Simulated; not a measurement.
**Settings compared: LiCl**

input.yaml:

```yaml
crystal:
  lattice:
    - [0.00458968, 2.40100943, 2.36169266]
    - [2.40120352, 0.01248373, 2.35379762]
    - [2.41523298, 2.40714485, -0.00154673]
  atoms:
    - { symbol: Li, position: [0.995762, 0.988107, 0.020472] }
    - { symbol: Cl, position: [0.472891, 0.512728, 0.475275] }
kpoints:
  mp_grid: { grid: [6, 7, 6], shift: [0.5, 0.0, 0.5] }
magnetization:
  spin_polarized: false
scf:
  occupations: { method: fermi_dirac }
hamiltonian:
  pseudopotentials: { kind: paw }
  xc: r2scan
basis:
  ecutwfc: 500
output:
  forces: true
  stress: true
  eigenvalues: true
  write_density: true
  write_potential: true
  elf: true
  volumetric_format: npy
```

Launch command:

```bash
dft run input.yaml --threads 1 --pin off --max-ram 2560MiB --backend cpu --events-out ev --progress --plain --runs-dir out
```

Origin of the cell: a known structure type with other elements, at an estimated volume, so it need not be a known compound.

The smearing width isn't typed, so it takes its default of 0.1 eV.

Output of this run (shortened):

```
Pseudopotentials: kind: paw
Pseudopotential: Li, paw, valence charge 3, recommended cutoff 500 eV (meta_gga), Li.paw
Pseudopotential: Cl, paw, valence charge 7, recommended cutoff 500 eV (meta_gga), Cl.paw
Functional definition: r2SCAN
  exchange = r2scan_x(k0 = k0, k1 = k1, a1 = a1)
  correlation = r2scan_c
Crystal: 2 atoms, lattice volume = 27.212 Å³
Basis set: ecut = 500 eV, 697 PW (Γ), exchange–correlation on 100×100×100 points (64 copies of the dense FFT grid, shifted against one another)
Bands: 9, of which v1, the nominal top of the filled ones, is band 5 counted from 1 (4 counted from 0)
Symmetry: 1 space group operations
Space group: P1 (ITA 1), of the structure as read, at distance tolerance 3.0e-5 Å
[… 6 lines left out …]
Initial density: superposition of atomic densities (neutral atoms: chi_scale 0, normalization atom), corrected by the library's trained network
Functional: x = r2scan, c = r2scan; τ floored in thin density (d = 2e-4 eV/Å³)
SCF iter   1: F=—  HF=-1292.546643 eV  Δρ=4.60e-3  dr2=2.40e-3  dr2_τ=5.70e-3
SCF iter   2: F=—  HF=-1292.577991 eV  Δρ=2.40e-3  dr2=7.02e-4  dr2_τ=2.07e-5
SCF iter   3: F=—  HF=-1292.577898 eV  Δρ=1.51e-4  dr2=6.78e-6  dr2_τ=1.75e-6
SCF iter   4: F=—  HF=-1292.577908 eV  Δρ=4.50e-5  dr2=2.40e-7  dr2_τ=6.09e-8
SCF iter   5: F=-1292.577909 eV  HF=-1292.577909 eV  Δρ=1.78e-5  dr2=3.49e-8  dr2_τ=5.15e-9
SCF iter   6: F=-1292.577909 eV  HF=-1292.577909 eV  Δρ=1.38e-6  dr2=4.61e-10  dr2_τ=7.89e-11
SCF 1 converged in 6 iterations: F = -1292.577909 eV  dr2 = 4.61e-10
SCF converged after 6 iterations
Free energy (F): -1292.577909 eV
Harris-Foulkes:  -1292.577909 eV  (|F-HF|=2.62e-10)
Internal energy: -1292.577909 eV  (E = F + TS)
E sigma→0 (E₀):  -1292.577909 eV
Fermi energy:    7.478642 eV
--- Per-component energies (eV) ---
  E_band       = -93.208510
  E_kinetic    = 187.133629
  E_local      = -280.927253  (includes V_loc(G=0)·N_el)
  E_nonlocal   = -4.582467
  E_hartree    = 80.651728
  E_xc         = -116.832940
  E_vxc        = -152.536412  (∫ρ·V_xc dr)
  E_paw        = -688.581188  (= ΣΔE_a)
  E_vpaw       = -11.452762  (= ΣTr[D̂ρ^β])
  E_aug_tail   = -0.000059  (compensation charges beyond the density's cutoff)
  E_vtau       = 7.853548  (kinetic-family band-sum trace: ∫τ·v_τ [+ j·A + Jᵃ·Aᵃ] dr)
  E_ewald      = -469.302952
  E_core_change = -0.136407  (= ΣΔE_core)
  E_smearing   = -0.000000  (= −TS)
  Σ components = -1292.577909   (vs F -1292.577909, Δ=0.00e0)
--- Forces (eV/Å), atoms counted from 1 ---
  atom   1  Li    -0.094925    -0.404755     0.010289
  atom   2  Cl     0.094942     0.404760    -0.010278
  max |Σ_I F_I| component: 1.74e-5 eV/Å
--- Stress (GPa, compression-positive) ---
       10.262930      -0.441107       0.161233
       -0.441103      13.219539      -0.092355
        0.161233      -0.092354      12.140819
  P = ⅓ Tr σ = 11.8744 GPa (118.744 kbar)
```

The same input was run again with these changes:

1. `scf.mixing.algorithm` default → broyden; `scf.mixing.beta` default → 0.9; `accuracy` default → high
2. `magnetization` { spin_polarized: false } → { spin_polarized: true } (starts: random); typed moments: Li1 -1, Cl2 -2
3. `basis.xc_grid` default → 2; `scf.occupations.method` fermi_dirac → cold; `scf.occupations.width` default → 0.05
4. `basis.ecutrho_ratio` default → 0; `scf.max_iter` default → 80

| run | end | SCF iterations | P (GPa) | max force component (eV/Å) | moment (μB) | ΔE(σ→0) (meV/atom) |
| --- | --- | --- | --- | --- | --- | --- |
| base | converged | 6 | 11.87 | 0.405 | – | 0 |
| 1 | converged | 7 | 11.87 | 0.405 | – | 0.00 |
| 2 | converged | 16 | 11.87 | 0.405 | 0.00 | 0.00 |
| 3 | converged | 5 | 11.87 | 0.405 | – | -0.01 |
| 4 | input refused | 0 | – | – | – | – |

Energies are compared only where functional, datasets, charge and starting cell are the same.

Run 2: a starting moment was lost.

The base run ran for 11 s on 1 thread of Arm Neoverse V1 (shared host), peak memory 0.39 GiB, from the program's own first density.
